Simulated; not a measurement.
## Fe started on a Zn site in chalcopyrite ZnSnP2, 64 atoms, charge +1

All numbers below come from DFT, PBEsol, PAW, plane waves.

Command:

```sh
dft run in.yaml --threads 8 --pin off --max-ram 118750MiB --runs-dir r --events-out ev --progress --plain --backend cuda --devices 0, --max-vram 170GiB
```

The input less its lattice and atoms (starting moments on atoms near the defect: 5 μB in all):

```yaml
crystal:
  symmetry: { detect: false }
kpoints:
  mp_grid: { grid: [1, 1, 1], shift: [0.25, 0.25, 0.25] }
hamiltonian:
  xc: pbesol
total_charge: 1
magnetization:
  spin_polarized: true
scf:
  occupations: { method: fermi_dirac, width: 0.01 }
relax:
  f_tol: 0.03
  max_steps: 80
  escape_saddle: false
  adjacent_minimum: "off"
output:
  forces: true
  eigenvalues: true
  populations: true
  charged_corrections: { epsilon: 10 }
```

Start:

```
Zn Fe Sn P
1.0
    11.24383   -0.00024   -0.00005
    -0.00024   11.24383   -0.00005
    -0.00005   -0.00005   11.28096
Zn Fe Sn P
15 1 16 32
Direct
  0.99687 0.00280 0.99822
  0.00386 0.50112 0.00102
  0.50328 0.99857 0.00132
  0.50015 0.50222 0.99868
  0.99913 0.25529 0.25007
  0.99995 0.75040 0.24733
  0.49811 0.74855 0.24758
  0.25033 0.99923 0.74921
  0.24874 0.49963 0.75044
  0.75126 0.00161 0.75148
  0.74995 0.49836 0.74982
  0.24935 0.25145 0.50139
  0.24774 0.75098 0.50032
  0.75028 0.24981 0.49804
  0.74782 0.74891 0.49911
  0.50235 0.24732 0.25049
  0.00118 0.00260 0.49982
  0.99858 0.50296 0.50143
  0.49913 0.00412 0.49794
  0.49900 0.50128 0.50036
  0.24892 0.00261 0.25059
  0.24761 0.50110 0.24912
  0.75092 0.99860 0.24979
  0.74721 0.50035 0.24866
  0.24989 0.25083 0.00101
  0.24754 0.75154 0.00332
  0.74876 0.25312 0.99874
  0.74823 0.74951 0.00199
  0.99735 0.25093 0.75290
  0.99997 0.75152 0.74897
  0.49853 0.25181 0.75089
  0.49976 0.75030 0.74815
  0.11165 0.12542 0.12588
  0.11163 0.62439 0.12411
  0.61443 0.12644 0.12771
  0.61271 0.62693 0.12660
  0.14018 0.12250 0.62553
  0.13529 0.62193 0.62432
  0.63766 0.12498 0.62592
  0.63870 0.62433 0.62631
  0.38855 0.37118 0.12479
  0.38726 0.87423 0.12454
  0.89244 0.37481 0.12806
  0.88487 0.87278 0.12571
  0.37434 0.13822 0.37527
  0.37648 0.63548 0.37224
  0.87565 0.13465 0.37687
  0.87367 0.63996 0.37697
  0.12396 0.36103 0.37534
  0.12264 0.86379 0.37764
  0.62225 0.36355 0.37331
  0.62451 0.86345 0.37361
  0.37563 0.11449 0.87866
  0.37293 0.61496 0.87571
  0.87304 0.11700 0.87521
  0.87163 0.60940 0.87550
  0.36043 0.37593 0.62532
  0.36241 0.87475 0.62053
  0.86295 0.37602 0.62410
  0.86281 0.87428 0.62406
  0.12455 0.38424 0.87254
  0.12526 0.88485 0.87499
  0.62548 0.38467 0.87517
  0.62490 0.88860 0.87745
```

Steps:

| step | energy less the first (eV) | largest force component (eV/Å) |
| --- | --- | --- |
| start | 0.000 | 0.794 |
| 1 | -0.393 | 0.413 |
| 2 | -0.693 | 0.661 |
| 3 | -0.817 | 0.211 |
| 4 | -0.832 | 0.063 |
| 5 | -0.833 | 0.025 |

A structure on the way, about -0.69 eV from the start:

```
Zn Fe Sn P
1.0
    11.24383   -0.00024   -0.00005
    -0.00024   11.24383   -0.00005
    -0.00005   -0.00005   11.28096
Zn Fe Sn P
15 1 16 32
Direct
  0.99901 0.00060 0.00019
  0.99967 0.50124 0.99881
  0.49844 0.00074 0.99947
  0.50019 0.49972 0.00096
  0.00017 0.25083 0.24792
  0.99905 0.75057 0.24993
  0.49888 0.74919 0.24936
  0.24829 0.99960 0.74923
  0.24951 0.49946 0.74967
  0.74992 0.00045 0.74935
  0.75015 0.49970 0.74894
  0.25166 0.24933 0.49646
  0.24907 0.74989 0.50101
  0.74734 0.25025 0.49702
  0.74882 0.75015 0.49861
  0.49964 0.24826 0.24685
  0.99913 0.00107 0.50091
  0.00021 0.50038 0.50112
  0.49974 0.00130 0.50305
  0.50033 0.49802 0.50178
  0.24976 0.00111 0.25274
  0.25252 0.49985 0.25149
  0.74614 0.00441 0.25246
  0.74881 0.49883 0.25216
  0.25166 0.25044 0.00258
  0.24955 0.75121 0.00257
  0.74900 0.25209 0.00090
  0.75116 0.75139 0.00290
  0.99996 0.25073 0.75076
  0.00006 0.75185 0.75143
  0.49955 0.25037 0.75201
  0.50083 0.74921 0.75319
  0.11290 0.12360 0.12403
  0.11241 0.62379 0.12517
  0.60530 0.13105 0.12669
  0.61303 0.62389 0.12424
  0.13793 0.12640 0.62363
  0.13652 0.62569 0.62609
  0.63760 0.12754 0.62531
  0.63738 0.62573 0.62492
  0.39463 0.36987 0.13106
  0.38694 0.87692 0.12612
  0.88698 0.37700 0.12458
  0.88583 0.87891 0.12759
  0.38429 0.14132 0.36676
  0.37612 0.63688 0.37743
  0.87590 0.13908 0.37467
  0.87553 0.63721 0.37470
  0.12471 0.36246 0.37423
  0.12332 0.86229 0.37538
  0.61460 0.35659 0.36531
  0.62194 0.86340 0.37419
  0.37240 0.11208 0.87375
  0.37227 0.61197 0.87648
  0.87343 0.11299 0.87522
  0.87320 0.61340 0.87415
  0.36115 0.37248 0.62390
  0.36234 0.87341 0.62606
  0.86146 0.37375 0.62256
  0.86148 0.87423 0.62369
  0.12611 0.38745 0.87615
  0.12514 0.88809 0.87674
  0.62474 0.38872 0.87528
  0.62684 0.88828 0.87620
```

End:

```
Zn Fe Sn P
1.0
    11.24383   -0.00024   -0.00005
    -0.00024   11.24383   -0.00005
    -0.00005   -0.00005   11.28096
Zn Fe Sn P
15 1 16 32
Direct
  0.99825 0.99996 0.99873
  0.99901 0.50031 0.99917
  0.49688 0.00095 0.00069
  0.50180 0.49783 0.00219
  0.99967 0.24910 0.24777
  0.99922 0.75003 0.25113
  0.49897 0.74976 0.24989
  0.24908 0.99924 0.74813
  0.24943 0.49998 0.74982
  0.74987 0.99979 0.74995
  0.75042 0.49999 0.74944
  0.25157 0.25300 0.49588
  0.24947 0.75050 0.50025
  0.74816 0.24905 0.49819
  0.74914 0.75023 0.50053
  0.50069 0.25072 0.24950
  0.99991 0.00078 0.49996
  0.00052 0.50124 0.50087
  0.50113 0.00320 0.49930
  0.50102 0.49933 0.50117
  0.25055 0.00247 0.24921
  0.25315 0.49958 0.25243
  0.74652 0.00294 0.25222
  0.74922 0.49879 0.25098
  0.25181 0.24983 0.00118
  0.24901 0.75075 0.00140
  0.74658 0.25133 0.00291
  0.75053 0.75039 0.00200
  0.00047 0.25148 0.74966
  0.99984 0.75106 0.75093
  0.49914 0.25017 0.75107
  0.50088 0.75082 0.75301
  0.11222 0.12426 0.12278
  0.11258 0.62298 0.12516
  0.59747 0.13199 0.13260
  0.61209 0.62404 0.12562
  0.13919 0.12608 0.62247
  0.13723 0.62619 0.62596
  0.63698 0.12658 0.62584
  0.63717 0.62594 0.62686
  0.39734 0.36346 0.13501
  0.38661 0.87523 0.12592
  0.88612 0.37540 0.12531
  0.88599 0.87754 0.12670
  0.38476 0.14776 0.36247
  0.37630 0.63723 0.37708
  0.87503 0.13839 0.37472
  0.87401 0.63697 0.37622
  0.12319 0.36270 0.37280
  0.12519 0.86391 0.37425
  0.61504 0.35482 0.36625
  0.62314 0.86273 0.37480
  0.37317 0.11189 0.87340
  0.37330 0.61082 0.87725
  0.87255 0.11375 0.87482
  0.87362 0.61295 0.87450
  0.36234 0.37398 0.62411
  0.36319 0.87487 0.62385
  0.86166 0.37458 0.62287
  0.86216 0.87479 0.62416
  0.12584 0.38772 0.87628
  0.12492 0.88794 0.87524
  0.62457 0.38748 0.87502
  0.62578 0.88914 0.87828
```

The run converged.

Time: 18 s of wall time on one NVIDIA GB200 with 8 processor threads, on a host shared with other runs; peak host memory 2.2 GiB.

Question: How much energy did the relaxation gain, and which atom moved most?

Answer: 0.83 eV in 5 steps, from a start with small random displacements; atom 45 (P) moved 0.21 Å, the median atom 0.04 Å (drift of the whole cell removed).

The moment started at 5 μB and ended at 1.0 μB; no other spin state is shown. The one k point has no symmetry partners, which can distort the end along one axis.
